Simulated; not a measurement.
B4Sb3As, ordered on the zincblende lattice (I-42m) with 8 atoms a cell was put through the program (plane waves). The starting cell was estimated from covalent radii.

Starting structure:
```xyz
8
Lattice="-2.5128 2.5128 5.0257 2.5128 -2.5128 5.0257 2.5128 2.5128 -5.0257" Properties=species:S:1:pos:R:3 pbc="T T T"
As    0.0000    0.0000    0.0000
B     1.2564    1.2564    3.7692
Sb    2.5128    0.0000    2.5128
B    -1.2564    1.2564    6.2821
Sb    0.0000    0.0000    5.0257
B     1.2564    1.2564   -1.2564
Sb    0.0000    2.5128    2.5128
B     1.2564   -1.2564    6.2821
```

Output, abridged:
```
Functional definition: PBE
Crystal: 8 atoms, lattice volume = 126.934 Å³
Basis set: ecut = 420 eV, 2477 PW (Γ)
Bands: 44, of which v1, the nominal top of the filled ones, is band 36 counted from 1 (35 counted from 0)
Symmetry: 8 space group operations
Space group: I-42m (ITA 121)
k-points: 30 of 216 (time reversal used)
preconditioner: auto → Resta (q_TF=auto, 2.482 Å⁻¹)  ε∞=4.7  [insulator: Δε(μ)=0.768 eV  σ=0.020 eV  ℏωp=18.6 eV]
relax step 1: F+E_penalty+E_count = -24930.19489602 eV  max|allowed force component| = 9.723e-1 eV/Å  Δτ_max = 0.0000 Å  P = +11.123 GPa  Ω = 126.934 Å³
relax step 2: F+E_penalty+E_count = -24930.87581542 eV  max|allowed force component| = 1.570e-1 eV/Å  Δτ_max = 0.1052 Å  P = -1.863 GPa  Ω = 139.682 Å³
relax step 3: F+E_penalty+E_count = -24930.90177070 eV  max|allowed force component| = 9.937e-2 eV/Å  Δτ_max = 0.0239 Å  P = +0.013 GPa  Ω = 137.020 Å³
relax step 4: F+E_penalty+E_count = -24930.90316920 eV  max|allowed force component| = 1.269e-2 eV/Å  Δτ_max = 0.0075 Å  P = -0.004 GPa  Ω = 137.078 Å³
relax step 5: F+E_penalty+E_count = -24930.90319837 eV  max|allowed force component| = 7.479e-3 eV/Å  Δτ_max = 0.0004 Å  P = -0.010 GPa  Ω = 137.084 Å³
relax step 6: F+E_penalty+E_count = -24930.90326412 eV  max|allowed force component| = 6.436e-5 eV/Å  Δτ_max = 0.0004 Å  P = -0.001 GPa  Ω = 137.070 Å³
relax step 7: F+E_penalty+E_count = -24930.91120735 eV  max|allowed force component| = 1.621e-4 eV/Å  Δτ_max = 0.0000 Å  P = +0.040 GPa  Ω = 137.070 Å³  (SCF on a basis re-selected at this cell)
SCF converged after 6 iterations
Free energy (F): -24930.911207 eV
Fermi energy:    10.882571 eV
--- Per-component energies (eV) ---
  E_band       = -671.033374
  E_kinetic    = 912.985585
  E_local      = -6576.666844
  E_nonlocal   = 471.997347
  E_hartree    = 3159.433952
  E_xc         = -620.094251
  E_vxc        = -517.361401
  E_paw        = -15886.459690
  E_vpaw       = -1280.855990
  E_ewald      = -6392.107300
--- Forces (eV/Å), atoms counted from 1 ---
  atom   1  As      0.00000      0.00000      0.00000
  atom   2  B       0.00008      0.00008      0.00016
  atom   3  Sb      0.00000      0.00000      0.00000
  atom   4  B     -0.00008      0.00008    -0.00016
  atom   5  Sb      0.00000      0.00000      0.00000
  atom   6  B     -0.00008    -0.00008      0.00016
  atom   7  Sb      0.00000      0.00000      0.00000
  atom   8  B       0.00008    -0.00008    -0.00016
--- Stress (GPa, compression-positive) ---
        0.041444       0.000000       0.000000
        0.000000       0.041444       0.000000
        0.000000       0.000000       0.036336
  P = ⅓ Tr σ = 0.0397 GPa (0.397 kbar)
--- Relaxed structure (6 steps of the walk, 6 accepted, 1 SCFs on fresh bases) ---
  F+E_penalty+E_count = -24930.91120735 eV   max|allowed force component| = 1.621e-4 eV/Å
  cell:  # Å, volume = 137.0695 Å³
    - [-2.579351, 2.579351, 5.150626]
    - [2.579351, -2.579351, 5.150626]
    - [2.579351, 2.579351, -5.150626]
  atoms:
    - { symbol: As, position: [0.000000, 0.000000, 0.000000] }
    - { symbol: B, position: [0.645624, 0.645624, 0.530903] }
    - { symbol: Sb, position: [0.250000, 0.750000, 0.500000] }
    - { symbol: B, position: [0.885279, 0.354376, 0.000000] }
    - { symbol: Sb, position: [0.500000, 0.500000, 0.000000] }
    - { symbol: B, position: [0.114721, 0.114721, 0.469097] }
    - { symbol: Sb, position: [0.750000, 0.250000, 0.500000] }
    - { symbol: B, position: [0.354376, 0.885279, 0.000000] }
```

**Question.** Which of these blocks stood in the input: relax, gw, phonons, dielectric, magnetization (spin_orbit)?

**Answer.** relax. The relax steps with a changing cell volume need the relax block with cell.

**Question.** Which k mesh was typed?

**Answer.** 6×6×6, Γ-centred.

**Question.** How were the bands filled?

**Answer.** With smearing of width σ = 0.02 eV (Fermi-Dirac in this run).

Run as `dft run input.yaml --threads 4 --pin off --max-ram 6451MiB --backend cpu --events-out ev --progress --plain --runs-dir out`. It took 48 s on 4 threads of Intel(R) Xeon(R) Processor @ 2.50GHz (Skylake/Cascade Lake), on a shared host; peak host memory 0.58 GiB.

Simulation only: spin-unpolarised, and no claim that this is the phase found in nature.
